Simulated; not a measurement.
Cu Kα1 powder pattern (kinematic, no thermal factors).
```
2θ (°)  relative intensity
 13.39                 100
 26.49                  11
 27.35                  25
 29.80                  57
 33.51                  24
 38.17                  70
 40.95                   2
 43.53                   2
 46.76                  34
 48.87                  21
 49.44                  23
 54.55                   2
 55.02                   3
 55.61                   5
 55.82                   6
 56.44                   9
 58.75                   4
 61.89                  16
 62.62                   3
 63.88                   3
 70.41                   8
 71.33                   2
 74.63                   1
 75.03                   2
 75.53                  13
 75.71                   2
 76.24                   7
 77.58                   2
 78.24                   3
 81.01                  14
 81.67                   1
 85.85                   2
 86.84                   5
 88.41                   4
 88.84                   8
 89.71                   7
```

The pattern is computed from a structure relaxed with the program, DFT PBE+D3(BJ), scalar-relativistic, plane waves, PAW. No spin polarisation. Its elements are Cl, Ge.

Question: Give the structure.

Answer: GeCl2.
Space group P6_3/mmc (No. 194). a = 3.882 Å, b = 3.882 Å, c = 13.211 Å, α = 90.00°, β = 90.00°, γ = 120.00°
```json
{"atom": "Ge", "site": "2a", "symmetry": "-3m.", "x": "0.0000", "y": "0.0000", "z": "0.0000"}
{"atom": "Cl", "site": "4f", "symmetry": "3m.", "x": "0.6667", "y": "0.3333", "z": "0.1129"}
```

A pattern alone doesn't exclude other cells with like lines; this is the one computed.

The structure comes from a generated guess; another structure or a mixture of phases may lie lower.

Wall times with 6 atoms in the input, where recorded: PBE+D3(BJ) cell relaxation, 30 s; PBE+D3(BJ) single point, 64 s. They ran on one thread of Arm Neoverse V2. Launch command: `dft run input.yaml --threads 1 --pin off --max-ram 2048MiB --backend cpu --events-out ev --progress --plain --runs-dir out`. This isn't a like-for-like benchmark. The hosts were shared with other jobs. The program was a development build.
